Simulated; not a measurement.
# armchair BAs nanoribbon (N = 5, H edges): bands under strain

Wanted: the relaxed geometry and the bands of the armchair BAs nanoribbon (N = 5, H edges).

Program: an electronic-structure code. Level of theory: DFT PBE, plane waves, PAW; relaxation of a wire's period, in the first sound run; inputs show where later runs differ. Results are calculated unless marked as measured.

## 1. The starting structure

The cell holds 14 atoms: 5 B, 5 As and 4 H. Its edges and angles: a = 16.388 Å, b = 7.000 Å, c = 5.880 Å, α = 90.0°, β = 90.0°, γ = 90.0°. Vacuum lies along a and b. The structure's axis is c.

Coordinates:

```cif
data_structure
_symmetry_space_group_name_H-M 'P 1'
_symmetry_Int_Tables_number 1
_cell_length_a 16.3880
_cell_length_b 7.0000
_cell_length_c 5.8800
_cell_angle_alpha 90.000
_cell_angle_beta 90.000
_cell_angle_gamma 90.000
_cell_volume 674.53
loop_
_atom_site_label
_atom_site_type_symbol
_atom_site_fract_x
_atom_site_fract_y
_atom_site_fract_z
_atom_site_occupancy
B1 B 0.29284 0.50000 0.00000 1
B2 B 0.49999 0.50000 0.00000 1
B3 B 0.70714 0.50000 0.00000 1
As4 As 0.29284 0.50000 0.33333 1
As5 As 0.49999 0.50000 0.33333 1
As6 As 0.70714 0.50000 0.33333 1
H7 H 0.21357 0.50000 0.46088 1
H8 H 0.78641 0.50000 0.46088 1
B9 B 0.39641 0.50000 0.50000 1
B10 B 0.60357 0.50000 0.50000 1
As11 As 0.39641 0.50000 0.83333 1
As12 As 0.60357 0.50000 0.83333 1
H13 H 0.23207 0.50000 0.90221 1
H14 H 0.76792 0.50000 0.90221 1
```

## 2. Relaxing the period

Band widths follow the bond lengths, so the wire is relaxed first. The atoms and the third cell vector are free; the box across stays fixed as vacuum. A Fermi-Dirac smearing is set since the result may be a metal. The pressure printed is a third of the stress's trace over the whole box, vacuum included; only the stress along the axis is relaxed.

Input file input.yaml:

```yaml
crystal:
  lattice:
    - [16.388, 0.0, 0.0]
    - [0.0, 7.0, 0.0]
    - [0.0, 0.0, 5.88]
  atoms:
    - { symbol: B, position: [0.292838547, 0.5, 0.0] }
    - { symbol: B, position: [0.499991316, 0.5, 0.0] }
    - { symbol: B, position: [0.707144085, 0.5, 0.0] }
    - { symbol: As, position: [0.292838547, 0.5, 0.333333333] }
    - { symbol: As, position: [0.499991316, 0.5, 0.333333333] }
    - { symbol: As, position: [0.707144085, 0.5, 0.333333333] }
    - { symbol: H, position: [0.213570906, 0.5, 0.460884354] }
    - { symbol: H, position: [0.786411727, 0.5, 0.460884354] }
    - { symbol: B, position: [0.396414931, 0.5, 0.5] }
    - { symbol: B, position: [0.603567701, 0.5, 0.5] }
    - { symbol: As, position: [0.396414931, 0.5, 0.833333333] }
    - { symbol: As, position: [0.603567701, 0.5, 0.833333333] }
    - { symbol: H, position: [0.232066689, 0.5, 0.902210884] }
    - { symbol: H, position: [0.767915944, 0.5, 0.902210884] }
kpoints:
  mp_grid: { grid: [1, 1, 14] }
scf:
  occupations: { method: fermi_dirac, width: 0.05 }
hamiltonian:
  xc: pbe
relax:
  cell: { fix: [a, b, alpha, beta, gamma] }
  max_steps: 45
  f_tol: 0.03
```

Started as:

```console
> dft run input.yaml --threads 4 --pin off --max-ram 16384MiB --backend cpu --events-out ev --progress --plain --runs-dir out
```

Numbers of over 12 decimals in the logs are rounded to 6 here.

Log:

```text
Engine: dft, aarch64-unknown-linux-gnu
Pseudopotentials: kind: paw
Pseudopotential: B, paw, valence charge 3, recommended cutoff 420 eV (normal), B.paw
Pseudopotential: As, paw, valence charge 15, recommended cutoff 420 eV (normal), As.paw
Pseudopotential: H, paw, valence charge 1, recommended cutoff 420 eV (normal), H.paw
Functional definition: PBE
  parameter kappa = 0.804
  parameter beta = 0.066725
  exchange = pbe_x(kappa = kappa, mu = beta*pi^2/3)
  correlation = pbe_c(beta = beta)
Crystal: 14 atoms, lattice volume = 674.530 Å³
Basis set: ecut = 420 eV, 13195 PW (Γ), exchange–correlation on 240×96×80 points (8 copies of the dense FFT grid, shifted against one another)
Bands: 61, of which v1, the nominal top of the filled ones, is band 47 counted from 1 (46 counted from 0)
Symmetry: 4 space group operations
Space group: Pmm2 (ITA 25), of the structure as read, at distance tolerance 8.8e-5 Å
k-points: 8 of 14 (time reversal used)
Non-local potential: B, projectors of the file, l = 0: 2, l = 1: 2, l = 2: 1
Non-local potential: As, projectors of the file, l = 0: 2, l = 1: 2, l = 2: 3, l = 3: 1
Non-local potential: H, projectors of the file, l = 0: 2, l = 1: 1
PAW form: soft (Blöchl's): semilocal exchange-correlation on the pseudo side does not see the compensation charge
PAW one-centre angular grid: B, 110 points (default); XC on 64 Gauss nodes
PAW one-centre angular grid: As, 590 points (default); XC on 64 Gauss nodes
PAW one-centre angular grid: H, 110 points (default); XC on 64 Gauss nodes
Initial density: superposition of atomic densities (neutral atoms: chi_scale 0, normalization atom), corrected by the library's trained network
Initial wavefunctions: pseudopotential atomic-orbital guess
Functional: x = pbe(κ = 0.804, μ = 0.219515), c = pbe(β = 0.066725)
SCF iter   1: F=—  HF=-25119.103104 eV  |F-HF|=—  |Δ(HF+E_count)|=         —  Δρ=1.63e-3  dr2=4.71e-2  ethr=1.77e-3  ⟨swp⟩=6.6  Hψ=2036  notcnv=0  defer=11
preconditioner: auto → Resta (q_TF=auto, 1.964 Å⁻¹)  ε∞=2.0  [insulator: Δε(μ)=0.989 eV  Ē_g=9.550 eV  σ=0.050 eV  W_gap=1.00  n_scr=84 (ndim 8)  ℏωp=9.5 eV  f_vac=0.632  D(μ)=0.00/eV (n_scr^D=0)  ε∞_Penn≈2.0  vacuum switching on, ρ_ref=6.6e-3 e/Å³]
SCF iter   2: F=—  HF=-25119.116167 eV  |F-HF|=—  |Δ(HF+E_count)|=   1.31e-2  Δρ=8.54e-4  dr2=1.02e-2  ethr=5.01e-5  ⟨swp⟩=3.0  Hψ=756  notcnv=0  defer=53
SCF iter   3: F=—  HF=-25119.119732 eV  |F-HF|=—  |Δ(HF+E_count)|=   3.57e-3  Δρ=4.29e-4  dr2=3.09e-3  ethr=1.08e-5  ⟨swp⟩=2.0  Hψ=612  notcnv=0  defer=53
SCF iter   4: F=—  HF=-25119.121160 eV  |F-HF|=—  |Δ(HF+E_count)|=   1.43e-3  Δρ=1.40e-4  dr2=2.96e-4  ethr=3.29e-6  ⟨swp⟩=2.0  Hψ=584  notcnv=0  defer=53
SCF iter   5: F=—  HF=-25119.121320 eV  |F-HF|=—  |Δ(HF+E_count)|=   1.61e-4  Δρ=5.17e-5  dr2=2.88e-5  ethr=3.15e-7  ⟨swp⟩=2.0  Hψ=600  notcnv=0  defer=53
SCF iter   6: F=—  HF=-25119.121303 eV  |F-HF|=—  |Δ(HF+E_count)|=   1.74e-5  Δρ=1.95e-5  dr2=3.54e-6  ethr=3.06e-8  ⟨swp⟩=2.0  Hψ=623  notcnv=0  defer=53
SCF iter   7: F=—  HF=-25119.121310 eV  |F-HF|=—  |Δ(HF+E_count)|=   7.22e-6  Δρ=7.22e-6  dr2=3.23e-7  ethr=3.77e-9  ⟨swp⟩=2.0  Hψ=607  notcnv=0  defer=53
SCF iter   8: F=-25119.121312 eV  HF=-25119.121312 eV  |F-HF|=4.90e-8  |Δ(HF+E_count)|=   2.12e-6  Δρ=1.86e-6  dr2=2.10e-8  ethr=1.06e-10  ⟨swp⟩=5.0  Hψ=1540  notcnv=0
SCF 1 converged in 8 iterations: F = -25119.121312 eV  dr2 = 2.10e-8
  greatest PAW one-centre occupation: 0.999 electrons in one spin orbital (limit 2), on the As atom at site 4 (counted from 0), in its partial waves of l = 2
relax step   1: F+E_penalty+E_count = -25119.12131238 eV  Δ(F+E_penalty+E_count) = +0.000e0 eV  max|allowed force component| = 1.052e0 eV/Å  Δτ_max = 0.0000 Å  P = -0.172 GPa  Ω = 674.530 Å³  fix = [a, b, alpha, beta, gamma]  reactions: a -0.306, b +0.340 GPa  (8 SCF iters, dr2 threshold 1.00e-7 eV, accepted)
Crystal: 14 atoms, lattice volume = 677.584 Å³
Basis set: ecut = 420 eV, 13243 PW (Γ), exchange–correlation on 240×96×80 points (8 copies of the dense FFT grid, shifted against one another)
Initial density: handed on by an earlier stage of this run
Initial wavefunctions: those handed on with the density
iter 1 solved again at ethr=1.02e-4 eV; its pass at ethr=3.10e-3 eV (dr2=9.63e-2 eV) is discarded
SCF iter   1: F=—  HF=-25119.289595 eV  |F-HF|=—  |Δ(HF+E_count)|=         —  Δρ=5.01e-3  dr2=9.90e-2  ethr=1.02e-4  ⟨swp⟩=3.8  Hψ=2150  notcnv=0  defer=1
preconditioner: auto → Resta (q_TF=auto, 1.963 Å⁻¹)  ε∞=2.0  [insulator: Δε(μ)=0.897 eV  Ē_g=9.639 eV  σ=0.050 eV  W_gap=1.00  n_scr=84 (ndim 8)  ℏωp=9.5 eV  f_vac=0.631  D(μ)=0.00/eV (n_scr^D=0)  ε∞_Penn≈2.0  vacuum switching on, ρ_ref=6.7e-3 e/Å³]
SCF iter   2: F=—  HF=-25119.275038 eV  |F-HF|=—  |Δ(HF+E_count)|=   1.46e-2  Δρ=2.49e-3  dr2=2.23e-2  ethr=1.02e-4  ⟨swp⟩=2.8  Hψ=707  notcnv=0
SCF iter   3: F=—  HF=-25119.274654 eV  |F-HF|=—  |Δ(HF+E_count)|=   3.83e-4  Δρ=6.48e-4  dr2=7.58e-3  ethr=2.37e-5  ⟨swp⟩=2.5  Hψ=769  notcnv=0
SCF iter   4: F=—  HF=-25119.273049 eV  |F-HF|=—  |Δ(HF+E_count)|=   1.61e-3  Δρ=1.37e-4  dr2=1.05e-4  ethr=8.06e-6  ⟨swp⟩=2.0  Hψ=609  notcnv=0
SCF iter   5: F=—  HF=-25119.273042 eV  |F-HF|=—  |Δ(HF+E_count)|=   6.71e-6  Δρ=4.42e-5  dr2=4.26e-5  ethr=1.12e-7  ⟨swp⟩=2.0  Hψ=658  notcnv=0
SCF iter   6: F=—  HF=-25119.273037 eV  |F-HF|=—  |Δ(HF+E_count)|=   5.07e-6  Δρ=1.58e-5  dr2=3.77e-6  ethr=4.54e-8  ⟨swp⟩=2.0  Hψ=585  notcnv=0
SCF iter   7: F=-25119.273037 eV  HF=-25119.273037 eV  |F-HF|=3.12e-8  |Δ(HF+E_count)|=   1.66e-7  Δρ=6.48e-6  dr2=3.26e-7  ethr=1.49e-9  ⟨swp⟩=5.0  Hψ=1505  notcnv=0
SCF 2 converged in 7 iterations: F = -25119.273037 eV  dr2 = 3.26e-7
  greatest PAW one-centre occupation: 0.999 electrons in one spin orbital (limit 2), on the As atom at site 3 (counted from 0), in its partial waves of l = 2
relax step   2: F+E_penalty+E_count = -25119.27303660 eV  Δ(F+E_penalty+E_count) = -1.517e-1 eV  max|allowed force component| = 4.704e-1 eV/Å  Δτ_max = 0.1161 Å  P = +0.020 GPa  Ω = 677.584 Å³  energy of the carried Pulay correction = -6.249e-4 eV  fix = [a, b, alpha, beta, gamma]  reactions: a +0.121, b +0.330 GPa  (7 SCF iters, dr2 threshold 1.40e-6 eV, accepted)
Crystal: 14 atoms, lattice volume = 675.461 Å³
Basis set: ecut = 420 eV, 13207 PW (Γ), exchange–correlation on 240×96×80 points (8 copies of the dense FFT grid, shifted against one another)
iter 1 solved again at ethr=8.88e-6 eV; its pass at ethr=3.10e-3 eV (dr2=8.35e-3 eV) is discarded
SCF iter   1: F=—  HF=-25119.298519 eV  |F-HF|=—  |Δ(HF+E_count)|=         —  Δρ=1.28e-3  dr2=9.22e-3  ethr=8.88e-6  ⟨swp⟩=3.5  Hψ=1883  notcnv=0
preconditioner: auto → Resta (q_TF=auto, 1.964 Å⁻¹)  ε∞=2.0  [insulator: Δε(μ)=0.905 eV  Ē_g=9.649 eV  σ=0.050 eV  W_gap=1.00  n_scr=84 (ndim 8)  ℏωp=9.5 eV  f_vac=0.629  D(μ)=0.00/eV (n_scr^D=0)  ε∞_Penn≈2.0  vacuum switching on, ρ_ref=6.8e-3 e/Å³]
SCF iter   2: F=—  HF=-25119.296430 eV  |F-HF|=—  |Δ(HF+E_count)|=   2.09e-3  Δρ=6.05e-4  dr2=1.33e-3  ethr=8.88e-6  ⟨swp⟩=2.0  Hψ=623  notcnv=0
SCF iter   3: F=—  HF=-25119.296258 eV  |F-HF|=—  |Δ(HF+E_count)|=   1.71e-4  Δρ=1.73e-4  dr2=1.78e-4  ethr=1.42e-6  ⟨swp⟩=2.0  Hψ=640  notcnv=0
SCF iter   4: F=—  HF=-25119.296241 eV  |F-HF|=—  |Δ(HF+E_count)|=   1.70e-5  Δρ=4.41e-5  dr2=1.44e-5  ethr=1.90e-7  ⟨swp⟩=2.0  Hψ=659  notcnv=0
SCF iter   5: F=—  HF=-25119.296241 eV  |F-HF|=—  |Δ(HF+E_count)|=   3.11e-7  Δρ=1.48e-5  dr2=2.18e-6  ethr=1.53e-8  ⟨swp⟩=2.1  Hψ=645  notcnv=0
SCF iter   6: F=-25119.296241 eV  HF=-25119.296241 eV  |F-HF|=2.53e-7  |Δ(HF+E_count)|=   2.89e-8  Δρ=4.97e-6  dr2=3.91e-7  ethr=1.49e-9  ⟨swp⟩=5.0  Hψ=1497  notcnv=0
SCF 3 converged in 6 iterations: F = -25119.296241 eV  dr2 = 3.91e-7
  greatest PAW one-centre occupation: 0.999 electrons in one spin orbital (limit 2), on the As atom at site 5 (counted from 0), in its partial waves of l = 2
relax step   3: F+E_penalty+E_count = -25119.29624061 eV  Δ(F+E_penalty+E_count) = -2.320e-2 eV  max|allowed force component| = 1.279e-1 eV/Å  Δτ_max = 0.0187 Å  P = +0.075 GPa  Ω = 675.461 Å³  energy of the carried Pulay correction = -1.909e-4 eV  fix = [a, b, alpha, beta, gamma]  reactions: a -0.024, b +0.331 GPa  (6 SCF iters, dr2 threshold 1.40e-6 eV, accepted)
[...]
relax step   4: F+E_penalty+E_count = -25119.29746191 eV  Δ(F+E_penalty+E_count) = -1.221e-3 eV  max|allowed force component| = 5.118e-3 eV/Å  Δτ_max = 0.0068 Å  P = +0.107 GPa  Ω = 675.313 Å³  energy of the carried Pulay correction = -1.605e-4 eV  fix = [a, b, alpha, beta, gamma]  reactions: a -0.001, b +0.330 GPa  (5 SCF iters, dr2 threshold 1.02e-6 eV, accepted)
Initial wavefunctions: pseudopotential atomic-orbital guess (no wavefunctions were taken with the density)
iter 1 solved again at ethr=1.36e-7 eV; its pass at ethr=3.10e-3 eV (dr2=1.28e-4 eV) is discarded
SCF iter   1: F=—  HF=-25119.297586 eV  |F-HF|=—  |Δ(HF+E_count)|=         —  Δρ=8.36e-6  dr2=2.69e-7  ethr=1.36e-7  ⟨swp⟩=3.6  Hψ=3336  notcnv=0
preconditioner: auto → Resta (q_TF=auto, 1.964 Å⁻¹)  ε∞=2.0  [insulator: Δε(μ)=0.919 eV  Ē_g=9.651 eV  σ=0.050 eV  W_gap=1.00  n_scr=84 (ndim 8)  ℏωp=9.5 eV  f_vac=0.629  D(μ)=0.00/eV (n_scr^D=0)  ε∞_Penn≈2.0  vacuum switching on, ρ_ref=6.8e-3 e/Å³]
SCF iter   2: F=—  HF=-25119.297614 eV  |F-HF|=—  |Δ(HF+E_count)|=   2.74e-5  Δρ=4.49e-6  dr2=8.70e-8  ethr=2.86e-10  ⟨swp⟩=3.0  Hψ=957  notcnv=0
SCF iter   3: F=—  HF=-25119.297631 eV  |F-HF|=—  |Δ(HF+E_count)|=   1.70e-5  Δρ=2.57e-6  dr2=2.01e-8  ethr=9.25e-11  ⟨swp⟩=2.0  Hψ=623  notcnv=0
SCF iter   4: F=—  HF=-25119.297638 eV  |F-HF|=—  |Δ(HF+E_count)|=   7.74e-6  Δρ=1.15e-6  dr2=4.97e-9  ethr=2.14e-11  ⟨swp⟩=2.0  Hψ=624  notcnv=0
SCF iter   5: F=—  HF=-25119.297640 eV  |F-HF|=—  |Δ(HF+E_count)|=   1.35e-6  Δρ=1.98e-7  dr2=2.34e-10  ethr=5.29e-12  ⟨swp⟩=2.2  Hψ=666  notcnv=0
SCF iter   6: F=-25119.297640 eV  HF=-25119.297640 eV  |F-HF|=2.37e-8  |Δ(HF+E_count)|=   1.14e-7  Δρ=6.50e-8  dr2=1.66e-11  ethr=1.00e-12  ⟨swp⟩=5.0  Hψ=1523  notcnv=0
SCF 5 converged in 6 iterations: F = -25119.297640 eV  dr2 = 1.66e-11
relax step   5: F+E_penalty+E_count = -25119.29763987 eV  Δ(F+E_penalty+E_count) = -1.780e-4 eV  max|allowed force component| = 5.128e-3 eV/Å  Δτ_max = 0.0000 Å  P = +0.106 GPa  Ω = 675.313 Å³  fix = [a, b, alpha, beta, gamma]  reactions: a -0.002, b +0.330 GPa  stress off target by 9.48e-3 GPa on what of the cell is left free  SCF on the basis re-selected at this cell (its energy is not comparable with the rows above)  (6 SCF iters)
basis re-selected at this cell: Δ(F+E_penalty+E_count) = -1.780e-4 eV, ΔP = -0.000 GPa vs the last step (what re-selecting the basis moved, of the pressure what is left beyond the Pulay correction that the steps carried, after the strain that the cell walked since its last selection, with what the two solves' SCF thresholds leave and, on support functions, any second-order correction that the steps lacked; it is no m [...]
SCF converged after 6 iterations
Free energy (F): -25119.297640 eV
Harris-Foulkes:  -25119.297640 eV  (|F-HF|=2.37e-8)
Internal energy: -25119.297621 eV  (E = F + TS)
E sigma→0 (E₀):  -25119.297630 eV
Entropy (-TS):   -0.000019 eV (-0.001 meV/atom)
Fermi energy:    -0.945560 eV
--- Per-component energies (eV) ---
  E_band       = -2164.659937
  E_kinetic    = 799.434243
  E_local      = -29428.666749  (includes V_loc(G=0)·N_el)
  E_nonlocal   = -3281.050337
  E_hartree    = 14616.492772
  E_xc         = -582.986911
  E_vxc        = -620.374651  (∫ρ·V_xc dr)
  E_paw        = -9578.122599  (= ΣΔE_a)
  E_vpaw       = 1133.017054  (= ΣTr[D̂ρ^β])
  E_aug_tail   = -0.004935  (compensation charges beyond the density's cutoff)
  E_ewald      = 2335.606896
  E_smearing   = -0.000019  (= −TS)
  E_closure    = 0.000000  (closes the sum)
  Σ components = -25119.297640   (vs F -25119.297640, Δ=0.00e0)
--- Forces (eV/Å), atoms counted from 1 ---
  atom   1  B     -0.00060816     0.00000000    -0.00357815
  atom   2  B      0.00000000     0.00000000    -0.00310685
  atom   3  B      0.00060816     0.00000000    -0.00357815
  atom   4  As     0.00046847     0.00000000     0.00350168
  atom   5  As    -0.00000000     0.00000000     0.00359801
  atom   6  As    -0.00046847     0.00000000     0.00350168
  atom   7  H      0.00272489     0.00000000    -0.00388564
  atom   8  H     -0.00272489     0.00000000    -0.00388564
  atom   9  B     -0.00512808     0.00000000    -0.00377170
  atom  10  B      0.00512808     0.00000000    -0.00377170
  atom  11  As     0.00401187     0.00000000     0.00300913
  atom  12  As    -0.00401187     0.00000000     0.00300913
  atom  13  H     -0.00098418     0.00000000     0.00447849
  atom  14  H      0.00098418     0.00000000     0.00447849
  max |Σ_I F_I| component: 1.20e-6 eV/Å
--- Stress (GPa, compression-positive) ---
       -0.001795       0.000000       0.000000
        0.000000       0.330008       0.000000
        0.000000       0.000000      -0.009478
  P = ⅓ Tr σ = 0.1062 GPa (1.062 kbar)
--- Relaxed structure (4 steps of the walk, 4 accepted, 1 SCFs on fresh bases) ---
  F+E_penalty+E_count = -25119.29763987 eV   max|allowed force component| = 5.128e-3 eV/Å   (the final SCF, on the basis selected at the relaxed cell)
  cell:  # Å, volume = 675.3130 Å³
    - [16.388, 0, 0]
    - [0, 7.0, 0]
    - [0, 0, 5.886825]
  atoms:
    - { symbol: B, position: [0.293139, 0.5, 0.000828354] }
    - { symbol: B, position: [0.5, 0.5, 0.00247844] }
    - { symbol: B, position: [0.706861, 0.5, 0.000828354] }
    - { symbol: As, position: [0.298120, 0.5, 0.325215] }
    - { symbol: As, position: [0.5, 0.5, 0.335672] }
    - { symbol: As, position: [0.701880, 0.5, 0.325215] }
    - { symbol: H, position: [0.219075, 0.5, 0.454457] }
    - { symbol: H, position: [0.780925, 0.5, 0.454457] }
    - { symbol: B, position: [0.397181, 0.5, 0.504944] }
    - { symbol: B, position: [0.602819, 0.5, 0.504944] }
    - { symbol: As, position: [0.396445, 0.5, 0.837961] }
    - { symbol: As, position: [0.603555, 0.5, 0.837961] }
    - { symbol: H, position: [0.229171, 0.5, 0.903948] }
    - { symbol: H, position: [0.770829, 0.5, 0.903948] }
```

The job ended after 36 s (4 threads of Arm Neoverse V1, shared host; peak memory 1.2 GiB).

The steps of the relaxation:

```tsv
step	energy less that of the first step (eV)	largest force component (eV/Å)	pressure (GPa)	volume (Å³)
1	0.0000	1.0523	-0.17	674.53
2	-0.1517	0.4704	0.02	677.58
3	-0.1749	0.1279	0.07	675.46
4	-0.1761	0.0051	0.11	675.31
5*	-0.1763	0.0051	0.11	675.31
```

Relaxation steps marked * repeat the geometry before them on a plane-wave basis chosen anew for their cell, so energy and pressure can jump there.

Forces are held to the 4 operations that the run works with; a distortion that breaks them can't arise in this run.

```tsv
cell as run	before	after	change
c (Å)	5.880	5.887	+0.1 %
```

The atoms that moved most (Å, along periodic axes as changes of fractional coordinates times the final cell, across vacuum about the mean position):

```tsv
atom	dx	dy	dz	length
As4	0.086	0.000	-0.048	0.099
As6	-0.086	0.000	-0.048	0.099
H8	-0.090	0.000	-0.038	0.098
H7	0.090	0.000	-0.038	0.098
H13	-0.048	0.000	0.010	0.049
H14	0.048	0.000	0.010	0.049
B9	0.012	0.000	0.029	0.032
B10	-0.012	0.000	0.029	0.032
```

Numbers from this step:

```yaml
cell_length_along_the_wire: 5.887 Å
```

The cell's length comes to 5.887 Å with spin left out.

(Continued in part 2 of 3.)

[Logs are printed without paths, hosts, clocks, repeated set-up lines and the standing remarks that a program may print on its own settings, such as how far it seeks lower states.]

[Hosts, paths, dates, database ids (printed as entryN), source tags and the programs' standing remarks are cut or masked in the printed files.]
